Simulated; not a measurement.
# Ti2CS2: the cell at several levels of theory

How does the equilibrium cell of a free-standing MXene monolayer of Ti2CS2 depend on the functional? It is relaxed with PBE and r2SCAN. This is a trial cell built on a prototype, not taken from a measured structure, and it needn't be the compound's ground state.

The runs shown are made with an electronic-structure code. PAW datasets, plane waves, zero pressure. Values at 0 K without nuclear motion; spin polarisation is off, and the phase may be a hypothetical one.

## Step 1: The structure to begin with

The sheet's in-plane cell has a = 3.351 Å, b = 3.351 Å (γ = 120.0°), and its outermost atoms lie 4.70 Å apart along the normal. Around C lie 6 Ti at 2.30 Å; around Ti lie 3 S at 2.23 Å and 3 C at 2.30 Å; around S lie 3 Ti at 2.23 Å.

The structure in full:

```
C Ti S
1.0
     3.35055    0.00000    0.00000
    -1.67528    2.90166    0.00000
     0.00000    0.00000   20.00000
C Ti S
1 2 2
Direct
  0.00000 0.00000 0.50000
  0.33333 0.66667 0.56250
  0.66667 0.33333 0.43750
  0.66667 0.33333 0.61750
  0.33333 0.66667 0.38250
```
Periodic in the plane only; c spans the vacuum.

## Step 2: PBE: cell and atoms

input.yaml reads:

```yaml
crystal:
  lattice:
    - [3.35055306, 0.0, 0.0]
    - [-1.67527653, 2.9016640667, 0.0]
    - [0.0, 0.0, 20.0]
  atoms:
    - { symbol: C, position: [0.0, 0.0, 0.5] }
    - { symbol: Ti, position: [0.3333333333, 0.6666666667, 0.5625] }
    - { symbol: Ti, position: [0.6666666667, 0.3333333333, 0.4375] }
    - { symbol: S, position: [0.6666666667, 0.3333333333, 0.6175] }
    - { symbol: S, position: [0.3333333333, 0.6666666667, 0.3825] }
  periodic: [true, true, false]
kpoints:
  mp_grid: { grid: [12, 12, 1] }
hamiltonian:
  xc: pbe
scf:
  occupations: { method: fermi_dirac, width: 0.02 }
relax:
  f_tol: 0.005
  cell: {}
```

Command:

```console
$ dft run input.yaml --threads 4 --pin off --max-ram 5529MiB --backend cpu --events-out ev --progress --plain --runs-dir out
```

Further steps of the session: Relaxation with r2SCAN.

What does the calculation give? Wanted: for each run, a; area; SCF geometries.

**Answer**, as computed:

| level | a (Å) | area (Å²/atom) | SCF geometries |
| --- | --- | --- | --- |
| PBE | 3.198 | 1.772 | 8 |
| r2SCAN | 3.207 | 1.781 | 6 |

**Reading.** From the start to the first minimum the area moved by -8.9 %. The area runs from PBE (least) to r2SCAN (most), a spread of 0.6 %, or 0.3 % in length if all axes shared it alike.

Wall time of the runs with 5 atoms in the input: PBE relaxation, 23 s; r2SCAN relaxation, 42 s. They ran on 4 threads of Arm Neoverse V1. This isn't a like-for-like benchmark. The hosts were shared, so the times are rough. The program was a development build.
